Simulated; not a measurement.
## Two states of CoCN2

```yaml
crystal:
  lattice:
    - [3.23205, 0.00000, 0.00000]
    - [0.22542, 9.63417, 0.00000]
    - [0.00000, 0.00000, 21.81613]
  atoms:
    - { symbol: Co, position: [0.41757, 0.50242, 0.47547] }
    - { symbol: Co, position: [0.91146, 0.50060, 0.60878] }
    - { symbol: Co, position: [0.40850, 0.99840, 0.47436] }
    - { symbol: Co, position: [0.90445, 0.00316, 0.61038] }
    - { symbol: N, position: [0.41468, 0.38112, 0.38962] }
    - { symbol: N, position: [0.89500, 0.38171, 0.52116] }
    - { symbol: N, position: [0.90278, 0.87905, 0.43207] }
    - { symbol: N, position: [0.39841, 0.88139, 0.56447] }
    - { symbol: N, position: [0.42821, 0.12455, 0.38999] }
    - { symbol: N, position: [0.90762, 0.11800, 0.52076] }
    - { symbol: N, position: [0.92748, 0.62527, 0.42962] }
    - { symbol: N, position: [0.38198, 0.61296, 0.56796] }
    - { symbol: C, position: [0.41026, 0.25033, 0.39070] }
    - { symbol: C, position: [0.89301, 0.25180, 0.52051] }
    - { symbol: C, position: [0.91110, 0.75583, 0.43006] }
    - { symbol: C, position: [0.39958, 0.75545, 0.56381] }
```

The numbers come from plane-wave PAW DFT: PBEsol, dipole correction along c, 420 eV, 6×2×1 Γ-centred k points, fermi-dirac occupations (width 0.0145 eV). Nothing was relaxed.

State A: Co1 up, Co2 down, Co3 up, Co4 down (collinear spin). State B: Co1 up, Co2 up, Co3 up, Co4 up (collinear spin).

Task: Compare the two self-consistent states.

Result: State A is lower by 2.0 meV an atom at zero smearing. So small a gap isn't resolved on this mesh where a state is a metal.

```csv
state,free energy (meV/atom),largest moment in a small sphere (μB),net moment (μB/cell),gap on mesh (eV),pressure (GPa),largest force (eV/Å)
A,0.0,2.18,0.49,metal,-4.7,5.91
B,2.0,2.23,10.65,metal,-4.6,6.04
```

Origin: a slab in vacuum, so it need not be a known compound. Caveats: the exchange-correlation potential is rough where the density is thin; semilocal functionals often miss the gap of such magnets; the k mesh is coarse if the cell is a metal; atoms or cell far from equilibrium; stress is the mean over slab and vacuum.

Run times: of two timed runs behind this (inputs of 16 atoms), the shorter needed 3.4 min of wall time and the longer 4.1 min, on 4 threads (processor not recorded). The program was a development build.
